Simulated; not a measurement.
Two free-standing sheets computed with an electronic-structure code: MgO (honeycomb monolayer, relaxed with r2SCAN, a = 3.273 Å); ZnF2 (1T monolayer, relaxed with r2SCAN, a = 3.117 Å). Levels count from the vacuum; they are Kohn-Sham or hybrid levels of free sheets, without interface dipoles, strain from stacking or quasiparticle shifts. The cells were built from prototypes, so some may not be known phases; spin polarisation is off.

```tsv
level	MgO valence top (eV)	MgO conduction bottom (eV)	ZnF2 valence top (eV)	ZnF2 conduction bottom (eV)
PBE	-5.56	-2.12	-8.87	-4.21
r2SCAN	-5.86	-1.80	-9.32	-3.91
HSE06	-6.56	-1.73	-10.71	-3.54
PBE0	-6.97	-1.40	-11.12	-3.19
```

Q: Work out the band offsets of the pair with HSE06.

A: Valence offset: -6.56 − (-10.71) = 4.15 eV, with MgO on top. Conduction offset: |-1.73 − (-3.54)| = 1.81 eV, with ZnF2 lower.

Q: Which type of alignment is that, and where do carriers collect?

A: Type II: holes collect in MgO and electrons in ZnF2, across an interlayer gap of -3.54 − (-6.56) = 3.02 eV. All levels in the table give this type.

Q: What is the lattice mismatch?

A: (3.117 − 3.273)/3.273 = -4.8 %, so a stack forms a moiré pattern or strains both layers.

Q: Do the edges of MgO straddle the water redox levels at pH 0, −4.44 and −5.67 eV?

A: The conduction bottom, -1.73 eV, lies 2.71 eV above H⁺/H₂, and the valence top, -6.56 eV, 0.89 eV below O₂/H₂O: yes, before overpotentials and solvation.

The meshes of the hybrids are coarse, so their gaps aren't converged to the digits shown.

For some runs the program warns that the potential is rough where the density is thin, which bears on empty states near the vacuum.

Run times: 12 timed runs behind this (inputs of 2 to 3 atoms) needed 2.8 to 71 s of wall time each (median 17 s), on 2 threads of AMD EPYC 7R13 (Zen 3), plus one NVIDIA H100 GPU for 8 of the runs. Among them: PBE band structure (2 runs), 2.8 to 3.4 s each on 2 threads; PBE relaxation (2 runs), 15 to 71 s each on one NVIDIA H100 GPU, with 2 threads. This isn't a like-for-like benchmark. The hosts were shared, and the program was a development build.
